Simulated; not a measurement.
**Rb2S: response at fixed volumes**

Aim: for Rb2S, find the volume at zero pressure and compute its response at set volumes.

Computed with an electronic-structure code (DFT PBEsol, scalar-relativistic, plane waves, PAW, unless a step's input says otherwise).

## 1. Starting point

The structure is cubic, space group Fm-3m (No. 225). The conventional cell has a = 7.372 Å, b = 7.372 Å, c = 7.372 Å, α = 90.00°, β = 90.00°, γ = 90.00°. S (site symmetry m-3m) is surrounded by 8 Rb at 3.19 Å. Rb (site symmetry -43m) has 4 S at 3.19 Å as nearest neighbours.

Structure file:

```cif
data_structure
_symmetry_space_group_name_H-M 'P 1'
_symmetry_Int_Tables_number 1
_cell_length_a 5.2125
_cell_length_b 5.2125
_cell_length_c 5.2125
_cell_angle_alpha 60.000
_cell_angle_beta 60.000
_cell_angle_gamma 60.000
_cell_volume 100.14
loop_
_atom_site_label
_atom_site_type_symbol
_atom_site_fract_x
_atom_site_fract_y
_atom_site_fract_z
_atom_site_occupancy
S1 S 0.00000 0.00000 0.00000 1
Rb1 Rb 0.25000 0.25000 0.25000 1
Rb2 Rb 0.75000 0.75000 0.75000 1
```

The cell was made up by rule, so the compound may not exist in this form.

The cell is the ideal cubic antifluorite prototype; whether it is the stable structure of this composition wasn't checked.

## 2. Seeking zero pressure, try 1

Input file input.yaml:

```yaml
crystal:
  lattice:
    - [0.0, 3.6858041185, 3.6858041185]
    - [3.6858041185, 0.0, 3.6858041185]
    - [3.6858041185, 3.6858041185, 0.0]
  atoms:
    - { symbol: S, position: [0.0, 0.0, 0.0] }
    - { symbol: Rb, position: [0.25, 0.25, 0.25] }
    - { symbol: Rb, position: [0.75, 0.75, 0.75] }
basis:
  ecutwfc: 420
kpoints:
  mp_grid: { grid: [4, 4, 4] }
hamiltonian:
  xc: pbesol
scf:
  occupations: { method: gaussian, width: 0.05 }
output:
  forces: true
  stress: true
  eigenvalues: true
```

The run is started by

```bash
$ dft run input.yaml --threads 1 --pin off --max-ram 1228MiB --backend cpu --events-out ev --progress --plain --runs-dir out
```

The program printed:

```text
[... 31 lines left out ...]
SCF 1 converged in 6 iterations: F = -7321.872327 eV  dr2 = 7.00e-9
SCF converged after 6 iterations
Free energy (F): -7321.872327 eV
Harris-Foulkes:  -7321.872327 eV  (|F-HF|=6.52e-9)
Internal energy: -7321.872327 eV  (E = F + TS)
E sigma→0 (E₀):  -7321.872327 eV
Fermi energy:    5.387792 eV
--- Per-component energies (eV) ---
  E_band       = -144.241813
  E_kinetic    = 496.230120
  E_local      = -1202.882634  (includes V_loc(G=0)·N_el)
  E_nonlocal   = 378.343576
  E_hartree    = 314.321080
  E_xc         = -357.234756
  E_vxc        = -363.400710  (∫ρ·V_xc dr)
  E_paw        = -5722.707118  (= ΣΔE_a)
  E_vpaw       = -81.172089  (= ΣTr[D̂ρ^β])
  E_aug_tail   = -0.000001  (compensation charges beyond the density's cutoff)
  E_ewald      = -1228.251885
  E_core_change = 0.309291  (= ΣΔE_core)
  E_smearing   = -0.000000  (= −TS)
  E_closure    = -0.000000  (closes the sum)
  Σ components = -7321.872327   (vs F -7321.872327, Δ=0.00e0)
--- Forces (eV/Å), atoms counted from 1 ---
  atom   1  S     -0.00000000     0.00000000     0.00000000
  atom   2  Rb    -0.00000000     0.00000000     0.00000000
  atom   3  Rb     0.00000000     0.00000000     0.00000000
  max |Σ_I F_I| component: 3.70e-17 eV/Å
--- Stress (GPa, compression-positive) ---
        2.775205       0.000000       0.000000
        0.000000       2.775205       0.000000
        0.000000       0.000000       2.775205
  P = ⅓ Tr σ = 2.7752 GPa (27.752 kbar)
--- Band table (eV; the first three rows and the last of 8) ---
  k-point 0: bands = ["-21.7362", "-21.5248", "-6.0893", "-6.0893", "-6.0893", "-5.5423", "-5.5221", "-5.5221", "-5.5221", "3.6444", "3.6444", "3.6444", "6.5046", "8.8203", "8.8203", "11.3753"]
  k-point 1: bands = ["-21.7038", "-21.5544", "-6.3247", "-6.0241", "-6.0241", "-5.9688", "-5.6234", "-5.6234", "-4.8445", "3.5665", "3.8095", "3.8095", "7.6467", "9.1783", "9.1783", "10.3079"]
  k-point 2: bands = ["-21.6279", "-21.6275", "-6.6216", "-5.9084", "-5.8605", "-5.8605", "-5.8227", "-5.8227", "-4.6049", "3.6967", "3.9876", "3.9876", "8.4952", "9.6514", "9.7279", "9.7279"]
  k-point 7: bands = ["-21.6260", "-21.6260", "-6.9679", "-6.3466", "-5.8678", "-5.8678", "-5.3787", "-5.3708", "-4.6355", "3.7867", "3.7867", "4.2514", "7.5687", "9.6187", "9.6187", "10.6720"]
```

Wall time 0.69 s (1 thread of an x86-64 CPU, shared host); peak memory 0.48 GiB.

## 3. Coarse point 2 of the search for the rest volume

input.yaml, as its differences from that of step 2:

```diff
@@ -2,5 +2,5 @@
   lattice:
-    - [0.0, 3.6858041185, 3.6858041185]
-    - [3.6858041185, 0.0, 3.6858041185]
-    - [3.6858041185, 3.6858041185, 0.0]
+    - [0.0, 3.7140013592, 3.7140013592]
+    - [3.7140013592, 0.0, 3.7140013592]
+    - [3.7140013592, 3.7140013592, 0.0]
   atoms:
```

The run is started by

```bash
$ dft run input.yaml --threads 1 --pin off --max-ram 1228MiB --backend cpu --events-out ev --progress --plain --runs-dir out
```

The program printed:

```text
[... 31 lines left out ...]
SCF 1 converged in 6 iterations: F = -7321.907736 eV  dr2 = 6.32e-9
SCF converged after 6 iterations
Free energy (F): -7321.907736 eV
Harris-Foulkes:  -7321.907736 eV  (|F-HF|=8.15e-9)
Internal energy: -7321.907736 eV  (E = F + TS)
E sigma→0 (E₀):  -7321.907736 eV
Fermi energy:    5.177383 eV
--- Per-component energies (eV) ---
  E_band       = -148.895244
  E_kinetic    = 495.589117
  E_local      = -1216.437930  (includes V_loc(G=0)·N_el)
  E_nonlocal   = 378.253382
  E_hartree    = 318.937222
  E_xc         = -356.948037
  E_vxc        = -363.016179  (∫ρ·V_xc dr)
  E_paw        = -5722.683964  (= ΣΔE_a)
  E_vpaw       = -81.156036  (= ΣTr[D̂ρ^β])
  E_aug_tail   = -0.000000  (compensation charges beyond the density's cutoff)
  E_ewald      = -1218.926818
  E_core_change = 0.309291  (= ΣΔE_core)
  E_smearing   = -0.000000  (= −TS)
  E_closure    = 0.000000  (closes the sum)
  Σ components = -7321.907736   (vs F -7321.907736, Δ=0.00e0)
--- Forces (eV/Å), atoms counted from 1 ---
  atom   1  S     -0.00000000     0.00000000     0.00000000
  atom   2  Rb    -0.00000000     0.00000000     0.00000000
  atom   3  Rb     0.00000000    -0.00000000    -0.00000000
  max |Σ_I F_I| component: 1.85e-17 eV/Å
--- Stress (GPa, compression-positive) ---
        2.136600       0.000000      -0.000000
       -0.000000       2.136600       0.000000
        0.000000       0.000000       2.136600
  P = ⅓ Tr σ = 2.1366 GPa (21.366 kbar)
--- Band table (eV; the first three rows and the last of 8) ---
  k-point 0: bands = ["-21.9403", "-21.7463", "-6.2809", "-6.2809", "-6.2809", "-5.7442", "-5.7442", "-5.7442", "-5.6998", "3.4981", "3.4981", "3.4981", "6.2716", "8.6538", "8.6538", "11.1174"]
  k-point 1: bands = ["-21.9105", "-21.7735", "-6.4846", "-6.2185", "-6.2185", "-6.1611", "-5.8393", "-5.8393", "-5.0638", "3.4063", "3.6527", "3.6527", "7.3992", "8.9941", "8.9941", "10.0692"]
  k-point 2: bands = ["-21.8409", "-21.8405", "-6.7656", "-6.1067", "-6.0622", "-6.0622", "-6.0281", "-6.0281", "-4.8329", "3.5161", "3.8187", "3.8187", "8.2895", "9.3561", "9.5243", "9.5243"]
  k-point 7: bands = ["-21.8393", "-21.8393", "-7.0990", "-6.5200", "-6.0693", "-6.0693", "-5.6105", "-5.6033", "-4.8544", "3.6133", "3.6133", "4.0661", "7.3873", "9.3944", "9.3944", "10.4576"]
```

Wall time 0.71 s (1 thread of an x86-64 CPU, shared host); peak memory 0.48 GiB.

## 4. Seeking zero pressure, try 3

input.yaml, as its differences from that of step 3:

```diff
@@ -2,5 +2,5 @@
   lattice:
-    - [0.0, 3.7140013592, 3.7140013592]
-    - [3.7140013592, 0.0, 3.7140013592]
-    - [3.7140013592, 3.7140013592, 0.0]
+    - [0.0, 3.8399701734, 3.8399701734]
+    - [3.8399701734, 0.0, 3.8399701734]
+    - [3.8399701734, 3.8399701734, 0.0]
   atoms:
```

The run is started by

```bash
$ dft run input.yaml --threads 1 --pin off --max-ram 1228MiB --backend cpu --events-out ev --progress --plain --runs-dir out
```

The program printed:

```text
[... 31 lines left out ...]
SCF 1 converged in 6 iterations: F = -7321.971722 eV  dr2 = 5.21e-9
SCF converged after 6 iterations
Free energy (F): -7321.971722 eV
Harris-Foulkes:  -7321.971722 eV  (|F-HF|=6.61e-9)
Internal energy: -7321.971722 eV  (E = F + TS)
E sigma→0 (E₀):  -7321.971722 eV
Fermi energy:    4.322043 eV
--- Per-component energies (eV) ---
  E_band       = -168.238801
  E_kinetic    = 493.089693
  E_local      = -1275.228683  (includes V_loc(G=0)·N_el)
  E_nonlocal   = 377.912076
  E_hartree    = 339.274788
  E_xc         = -355.794499
  E_vxc        = -361.466609  (∫ρ·V_xc dr)
  E_paw        = -5722.594017  (= ΣΔE_a)
  E_vpaw       = -81.093237  (= ΣTr[D̂ρ^β])
  E_aug_tail   = -0.000001  (compensation charges beyond the density's cutoff)
  E_ewald      = -1178.940370
  E_core_change = 0.309291  (= ΣΔE_core)
  E_smearing   = -0.000000  (= −TS)
  E_closure    = -0.000000  (closes the sum)
  Σ components = -7321.971722   (vs F -7321.971722, Δ=0.00e0)
--- Forces (eV/Å), atoms counted from 1 ---
  atom   1  S     -0.00000000     0.00000000    -0.00000000
  atom   2  Rb    -0.00000000     0.00000000     0.00000000
  atom   3  Rb     0.00000000    -0.00000000    -0.00000000
  max |Σ_I F_I| component: 6.58e-31 eV/Å
--- Stress (GPa, compression-positive) ---
       -0.044546       0.000000      -0.000000
        0.000000      -0.044546       0.000000
       -0.000000      -0.000000      -0.044546
  P = ⅓ Tr σ = -0.0445 GPa (-0.445 kbar)
--- Band table (eV; the first three rows and the last of 8) ---
  k-point 0: bands = ["-22.8015", "-22.6694", "-7.0900", "-7.0900", "-7.0900", "-6.6718", "-6.6718", "-6.6718", "-6.3410", "2.8987", "2.8987", "2.8987", "5.3173", "7.9584", "7.9584", "10.0557"]
  k-point 1: bands = ["-22.7814", "-22.6880", "-7.1796", "-7.0392", "-7.0392", "-6.9688", "-6.7437", "-6.7437", "-5.9406", "2.7579", "3.0137", "3.0137", "6.3776", "8.2274", "8.2274", "9.0824"]
  k-point 2: bands = ["-22.7340", "-22.7338", "-7.3868", "-6.9445", "-6.9127", "-6.9127", "-6.8911", "-6.8911", "-5.7506", "2.7947", "3.1349", "3.1349", "7.4288", "8.1389", "8.6744", "8.6744"]
  k-point 7: bands = ["-22.7331", "-22.7331", "-7.6685", "-7.2615", "-6.9183", "-6.9183", "-6.5738", "-6.5692", "-5.7408", "2.9161", "2.9161", "3.3163", "6.6398", "8.4538", "8.4538", "9.5651"]
```

Wall time 0.76 s (1 thread of an x86-64 CPU, shared host); peak memory 0.5 GiB.

Symmetry fixes shape and atoms, so only the volume is sought, on a coarse mesh:

```csv
try,volume (Å³/atom),pressure (GPa)
1,33.381,2.78
2,34.153,2.14
3,37.748,-0.04
```

## 5. Single point at 1.000 V0

Input file input.yaml:

```yaml
crystal:
  lattice:
    - [0.0, 3.84, 3.84]
    - [3.84, 0.0, 3.84]
    - [3.84, 3.84, 0.0]
  atoms:
    - { symbol: S, position: [0.0, 0.0, 0.0] }
    - { symbol: Rb, position: [0.25, 0.25, 0.25] }
    - { symbol: Rb, position: [0.75, 0.75, 0.75] }
basis:
  ecutwfc: 420
kpoints:
  mp_grid: { grid: [6, 6, 6] }
hamiltonian:
  xc: pbesol
scf:
  occupations: { method: gaussian, width: 0.02 }
output:
  forces: true
  stress: true
  eigenvalues: true
  write_density: true
  write_potential: true
  elf: true
  volumetric_format: npy
```

The run is started by

```bash
$ dft run input.yaml --threads 1 --pin off --max-ram 1228MiB --backend cpu --events-out ev --progress --plain --runs-dir out
```

The program printed:

```text
Warning: RAYON_NUM_THREADS=1 ignored (pool sized by the plan → 1); use --threads N
Engine: dft, x86_64-unknown-linux-gnu
Pseudopotentials: kind: paw
Pseudopotential: S, paw, valence charge 6, recommended cutoff 420 eV (normal), S.paw
Pseudopotential: Rb, paw, valence charge 9, recommended cutoff 420 eV (normal), Rb.paw
Functional definition: PBEsol
  exchange = pbesol_x
  correlation = pbesol_c
Crystal: 3 atoms, lattice volume = 113.246 Å³
Basis set: ecut = 420 eV, 2229 PW (Γ), exchange–correlation on 80×80×80 points (8 copies of the dense FFT grid, shifted against one another)
Bands: 16, of which v1, the nominal top of the filled ones, is band 12 counted from 1 (11 counted from 0)
Symmetry: 48 space group operations
Space group: Fm-3m (ITA 225), of the structure as read, at distance tolerance 4.8e-5 Å
k-points: 16 of 216
Non-local potential: S, projectors of the file, l = 0: 2, l = 1: 2, l = 2: 2
Non-local potential: Rb, projectors of the file, l = 0: 3, l = 1: 2, l = 2: 2
PAW form: soft (Blöchl's): semilocal exchange-correlation on the pseudo side does not see the compensation charge
PAW frozen core: S, regenerated for the run's functional, and the local potential with it (the file was generated under x = pbe(κ = 0.804, μ = 0.2195149727645171), c = pbe(β = 0.06672455060314922))
PAW frozen core: Rb, regenerated for the run's functional, and the local potential with it (the file was generated under x = pbe(κ = 0.804, μ = 0.2195149727645171), c = pbe(β = 0.06672455060314922))
PAW one-centre angular grid: S, 110 points (default); XC on 64 Gauss nodes
PAW one-centre angular grid: Rb, 110 points (default); XC on 64 Gauss nodes
Initial density: superposition of atomic densities (neutral atoms: chi_scale 0, normalization atom), corrected by the library's trained network
Initial wavefunctions: pseudopotential atomic-orbital guess
Functional: x = pbesol(κ = 0.804, μ = 0.12345679012345678), c = pbesol(β = 0.046)
SCF iter   1: F=—  HF=-7321.975122 eV  |F-HF|=—  |Δ(HF+E_count)|=         —  Δρ=2.62e-3  dr2=1.61e-2  ethr=1.77e-3  ⟨swp⟩=8.4  Hψ=1575  notcnv=0
preconditioner: auto → none  [insulator: Δε(μ)=1.904 eV  Ē_g=12.023 eV  σ=0.020 eV  W_gap=1.00  n_scr=14 (ndim 8)  ℏωp=15.6 eV  f_vac=0.123  D(μ)=0.00/eV (n_scr^D=0)  ε∞_Penn≈2.7]
SCF iter   2: F=—  HF=-7321.972864 eV  |F-HF|=—  |Δ(HF+E_count)|=   2.26e-3  Δρ=1.35e-3  dr2=3.52e-3  ethr=6.73e-5  ⟨swp⟩=3.0  Hψ=553  notcnv=0
SCF iter   3: F=—  HF=-7321.971900 eV  |F-HF|=—  |Δ(HF+E_count)|=   9.64e-4  Δρ=4.37e-4  dr2=1.20e-4  ethr=1.47e-5  ⟨swp⟩=2.0  Hψ=354  notcnv=0
SCF iter   4: F=—  HF=-7321.971955 eV  |F-HF|=—  |Δ(HF+E_count)|=   5.51e-5  Δρ=5.61e-5  dr2=3.00e-6  ethr=5.01e-7  ⟨swp⟩=3.0  Hψ=426  notcnv=0
SCF iter   5: F=—  HF=-7321.971960 eV  |F-HF|=—  |Δ(HF+E_count)|=   4.71e-6  Δρ=5.46e-6  dr2=5.07e-8  ethr=1.25e-8  ⟨swp⟩=2.9  Hψ=429  notcnv=0
SCF iter   6: F=-7321.971960 eV  HF=-7321.971960 eV  |F-HF|=6.78e-9  |Δ(HF+E_count)|=   1.85e-7  Δρ=2.00e-6  dr2=5.43e-9  ethr=2.11e-10  ⟨swp⟩=7.7  Hψ=1890  notcnv=0
SCF 1 converged in 6 iterations: F = -7321.971960 eV  dr2 = 5.43e-9
SCF converged after 6 iterations
Free energy (F): -7321.971960 eV
Harris-Foulkes:  -7321.971960 eV  (|F-HF|=6.78e-9)
Internal energy: -7321.971960 eV  (E = F + TS)
E sigma→0 (E₀):  -7321.971960 eV
Fermi energy:    4.320457 eV
--- Per-component energies (eV) ---
  E_band       = -168.247286
  E_kinetic    = 493.086055
  E_local      = -1275.238070  (includes V_loc(G=0)·N_el)
  E_nonlocal   = 377.913779
  E_hartree    = 339.275347
  E_xc         = -355.792965
  E_vxc        = -361.464607  (∫ρ·V_xc dr)
  E_paw        = -5722.594183  (= ΣΔE_a)
  E_vpaw       = -81.093441  (= ΣTr[D̂ρ^β])
  E_aug_tail   = -0.000001  (compensation charges beyond the density's cutoff)
  E_ewald      = -1178.931213
  E_core_change = 0.309291  (= ΣΔE_core)
  E_smearing   = -0.000000  (= −TS)
  E_closure    = -0.000000  (closes the sum)
  Σ components = -7321.971960   (vs F -7321.971960, Δ=0.00e0)
--- Forces (eV/Å), atoms counted from 1 ---
  atom   1  S     -0.00000000     0.00000000     0.00000000
  atom   2  Rb     0.00000000    -0.00000000    -0.00000000
  atom   3  Rb     0.00000000    -0.00000000    -0.00000000
  max |Σ_I F_I| component: 3.24e-17 eV/Å
--- Stress (GPa, compression-positive) ---
       -0.044590       0.000000      -0.000000
        0.000000      -0.044590      -0.000000
        0.000000      -0.000000      -0.044590
  P = ⅓ Tr σ = -0.0446 GPa (-0.446 kbar)
--- Band table (eV; the first three rows and the last of 16) ---
  k-point 0: bands = ["-22.8017", "-22.6696", "-7.0902", "-7.0902", "-7.0902", "-6.6720", "-6.6720", "-6.6720", "-6.3417", "2.8981", "2.8981", "2.8981", "5.3166", "7.9582", "7.9582", "10.0552"]
  k-point 1: bands = ["-22.7924", "-22.6781", "-7.1013", "-7.0673", "-7.0673", "-6.9111", "-6.7054", "-6.7054", "-6.0838", "2.7975", "2.9549", "2.9549", "5.8665", "8.0796", "8.0796", "9.4612"]
  k-point 2: bands = ["-22.7675", "-22.7015", "-7.2866", "-7.0016", "-7.0016", "-6.9636", "-6.7922", "-6.7922", "-5.8356", "2.7589", "3.0729", "3.0729", "6.8629", "8.4143", "8.4143", "8.7438"]
  k-point 15: bands = ["-22.7442", "-22.7224", "-7.6780", "-7.2481", "-7.0672", "-6.7633", "-6.5864", "-6.5569", "-5.7464", "2.7049", "3.1213", "3.3177", "6.6004", "8.2391", "8.7350", "9.6113"]
```

Wall time 1.3 s (1 thread of an x86-64 CPU, shared host); peak memory 0.51 GiB.

The maps below are laid out on this run's own conventional cell (a, b, c = 7.680, 7.680, 7.680 Å).

Density in a lattice plane of the grid's cell (edges 7.68 and 7.68 Å, at 0.250 of the third edge), which holds Rb.

Ten even steps from '0' (0.02 e/Å³) to '9' (2.10 e/Å³):
```
000000000000000000000000
000001110000000001110000
000025652000000025652000
000269996200000269996200
000388488300000388488300
000269996200000269996200
000025652000000025652000
000001110000000001110000
000000000000000000000000
000000000000000000000000
000000000000000000000000
000001110000000001110000
000025652000000025652000
000269996200000269996200
000388488300000388488300
000269996200000269996200
000025652000000025652000
000001110000000001110000
000000000000000000000000
000000000000000000000000
```
Columns run along the first of these edges and rows up along the second, over one cell in 24 and 20 even steps from the bottom left corner. Atoms in the plane (fractional): Rb at (0.25, 0.25), Rb at (0.75, 0.75), Rb at (0.25, 0.75), Rb at (0.75, 0.25).

ELF in the same plane.

Ten even steps from '0' (0.01) to '9' (0.88):
```
420000100012420000100002
100147874100100147874100
001699999610001699999610
004998589940004998589940
005993039950005993039950
004998589940004998589940
001699999610001699999610
100147874100100147874100
420000100002421000100002
542000000024542000000024
420000100002420000100012
100147874100100147874100
001699999610001699999610
004998589940004998589940
005993039950005993039950
004998589940004998589940
001699999610001699999610
100147874100100147874100
421000100002420000100002
542000000024542000000024
```
Columns run along the first of these edges and rows up along the second, over one cell in 24 and 20 even steps from the bottom left corner. Atoms in the plane (fractional): Rb at (0.25, 0.25), Rb at (0.75, 0.75), Rb at (0.25, 0.75), Rb at (0.75, 0.25).

Both are smooth fields of the valence electrons: close to the nuclei they are not physical.

The highest ELF values outside the cores: 0.87 in the shell around S, 0.9 Å from S.

[end of part 1 of 2]
